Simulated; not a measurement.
4 guesses for BO and where they end

Method: DFT PBE, scalar-relativistic, plane waves, PAW. All cells share a 420 eV cutoff and Γ-centred k meshes spaced at most about 0.3 Å⁻¹ (about 0.25 or finer for metals, 2π included). No spin polarisation in the final relaxations.

Each guess was relaxed in cell and atoms at zero pressure, within the symmetry of its start. Temperature and zero-point effects are left out. Coordination counts O atoms around B (those within 1.25 times the shortest such distance or 1.15 times the sum of covalent radii, 1.27 where that leaves under three; the shortest distance is added where it exceeds 1.18 times the sum of covalent radii).

```json
{"guess": "1", "made from": "CrN type", "start group": "Fm-3m", "V start (Å³/atom)": "6.8", "end group": "Fm-3m (rock salt)", "V end (Å³/atom)": "7.4", "coordination at the end": "B 6 from 1.9 Å", "gap on mesh (eV)": "0", "E over the lowest end (meV/atom)": "560"}
{"guess": "2", "made from": "CuI type", "start group": "F-43m", "V start (Å³/atom)": "8.0", "end group": "F-43m (zinc blende)", "V end (Å³/atom)": "7.7", "coordination at the end": "B 4", "gap on mesh (eV)": "0", "E over the lowest end (meV/atom)": "0"}
{"guess": "3", "made from": "MgRh type", "start group": "Pm-3m", "V start (Å³/atom)": "8.2", "end group": "?", "V end (Å³/atom)": "?", "coordination at the end": "?", "gap on mesh (eV)": "?", "E over the lowest end (meV/atom)": "?"}
{"guess": "4", "made from": "HCl type", "start group": "Fmmm", "V start (Å³/atom)": "8.8", "end group": "I4/mmm", "V end (Å³/atom)": "10.1", "coordination at the end": "B 4", "gap on mesh (eV)": "0", "E over the lowest end (meV/atom)": "198"}
```

Guess 3 as it starts:

```cif
data_structure
_symmetry_space_group_name_H-M 'Pm-3m'
_symmetry_Int_Tables_number 221
_cell_length_a 2.5379
_cell_length_b 2.5379
_cell_length_c 2.5379
_cell_angle_alpha 90.000
_cell_angle_beta 90.000
_cell_angle_gamma 90.000
_cell_volume 16.35
loop_
_atom_site_label
_atom_site_type_symbol
_atom_site_symmetry_multiplicity
_atom_site_Wyckoff_symbol
_atom_site_fract_x
_atom_site_fract_y
_atom_site_fract_z
_atom_site_occupancy
B1 B 1 b 0.50000 0.50000 0.50000 1
O1 O 1 a 0.00000 0.00000 0.00000 1
```

**Question.** Fill in the missing row: what does this guess relax into, and where does it rank?

**Answer.** It ends in the caesium chloride type, space group Pm-3m (No. 221), with a = 2.404 Å, 6.9 Å³/atom and no gap. It lies 1.22 eV/atom over the lowest end, above guess 1 and so the highest of the set. Counting O atoms around B, this end has B 8 from 2.1 Å and the lowest (guess 2) has B 4.

```cif
data_structure
_symmetry_space_group_name_H-M 'Pm-3m'
_symmetry_Int_Tables_number 221
_cell_length_a 2.4037
_cell_length_b 2.4037
_cell_length_c 2.4037
_cell_angle_alpha 90.000
_cell_angle_beta 90.000
_cell_angle_gamma 90.000
_cell_volume 13.89
loop_
_atom_site_label
_atom_site_type_symbol
_atom_site_symmetry_multiplicity
_atom_site_Wyckoff_symbol
_atom_site_fract_x
_atom_site_fract_y
_atom_site_fract_z
_atom_site_occupancy
B1 B 1 b 0.50000 0.50000 0.50000 1
O1 O 1 a 0.00000 0.00000 0.00000 1
```

Energies over the elements count from the elements' standard structures at the same level (O₂ as a molecule), with no fitted energy shifts.

**Question.** Is the lowest end bound against the elements?

**Answer.** No: its formation energy is +0.23 eV/atom. The separate elements lie lower, so it is unstable against them.

No dispersion correction is applied, so the spacing and binding between layers, chains or molecules are poorly described (I4/mmm), and this can change margins and order among such cells. In F-43m, I4/mmm, Fm-3m, Pm-3m an odd number of electrons in the primitive cell allows no gap without spin; a larger cell or a magnetic state could open one. Cells relaxed within their symmetry can be saddle points. A lower structure may well exist outside this small set. Some types were kept out of the candidates beforehand, so the set may lack a known form.

Cost: 4 of the runs behind this (PBE cell relaxation; inputs of 2 atoms) needed 21 s to 12 min of wall time each, on one thread of Intel Xeon at 2.5 GHz (Skylake/Cascade Lake). Launch command: `dft run input.yaml --threads 1 --pin off --max-ram 2560MiB --backend cpu --events-out ev --progress --plain --runs-dir out`. The hosts were shared, and the program was a development build.
